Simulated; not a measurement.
Theory: DFT PBE, scalar-relativistic, plane waves, PAW, and for the lanthanide a 4f-in-core norm-conserving potential. Settings: cutoff 690 eV, Γ-centred meshes spaced at most about 0.3 Å⁻¹, and about 0.25 Å⁻¹ or finer for metals (2π included), Gaussian smearing. No spin polarisation.

All energies are static (0 K, no zero-point motion).

Compare these two cells of TmTaSe4, each relaxed at this level.

A.

```
CELL_PARAMETERS angstrom
4.71291 0.00000 0.00000
-2.35646 4.08150 0.00000
0.00000 0.00000 6.41428
ATOMIC_POSITIONS crystal
Tm 0.00000 0.00000 0.50000
Ta 0.00000 0.00000 0.00000
Se 0.33333 0.66667 0.77015
Se 0.33333 0.66667 0.22985
Se 0.66667 0.33333 0.77015
Se 0.66667 0.33333 0.22985
```

B.

```
CELL_PARAMETERS angstrom
5.94296 0.00000 0.00000
-2.97148 5.14675 0.00000
0.00000 0.00000 4.41196
ATOMIC_POSITIONS crystal
Tm 0.00000 0.00000 0.00000
Ta 0.66667 0.33333 0.00000
Se 0.33333 0.66667 0.00000
Se 0.51035 0.48965 0.50000
Se 0.51035 0.02069 0.50000
Se 0.97931 0.48965 0.50000
```

Problem. Which would you expect to be lower, and how large is the difference?

Solution. A is lower, by 251 meV/atom. A has space group P6/mmm (No. 191), 20.6 Å³/atom and no gap on its mesh; B has space group P-6m2 (No. 187), 22.5 Å³/atom and no gap. Counting Se atoms around Ta and Tm (those within 1.25 times the shortest such distance or 1.15 times the sum of covalent radii, 1.27 where that leaves under three), A has Tm 12, Ta 12 and B has Tm 15, Ta 6. The denser one is the lower, and pressure would at first widen the difference. In A, Tm has 2 Ta at 3.21 Å and 12 Se at 3.23 Å; around Ta lie 12 Se at 3.09 Å and 2 Tm at 3.21 Å; Se has 3 Se at 2.72 Å, 1 Se at 2.95 Å, 3 Ta at 3.09 Å, 3 Tm at 3.23 Å and 1 Se at 3.47 Å. In B, Tm is surrounded by 3 Se at 3.43 Å, 3 Ta at 3.43 Å and 12 Se at 3.70 Å; Ta has 6 Se at 2.73 Å, 3 Tm at 3.43 Å and 3 Se at 3.43 Å; Se on a site of symmetry -6m2 has 6 Se at 2.86 Å, 3 Tm at 3.43 Å and 3 Ta at 3.43 Å; 1 more site not described. Both come from invented guesses. The lowest form computed isn't among them: it has Tm and Ta ordered on fluorite sites, space group P4/mmm (No. 123), 23.7 Å³/atom and lies 0.76 eV/atom below the best shown.

These runs have no spin–orbit coupling, which can matter for Ta. Cells relaxed within their symmetry can be saddle points. Some structure types and database cells were kept out of the candidates from the start, so a known form may be missing.

The lanthanide is trivalent by construction, without f bands, f moments or other valences.
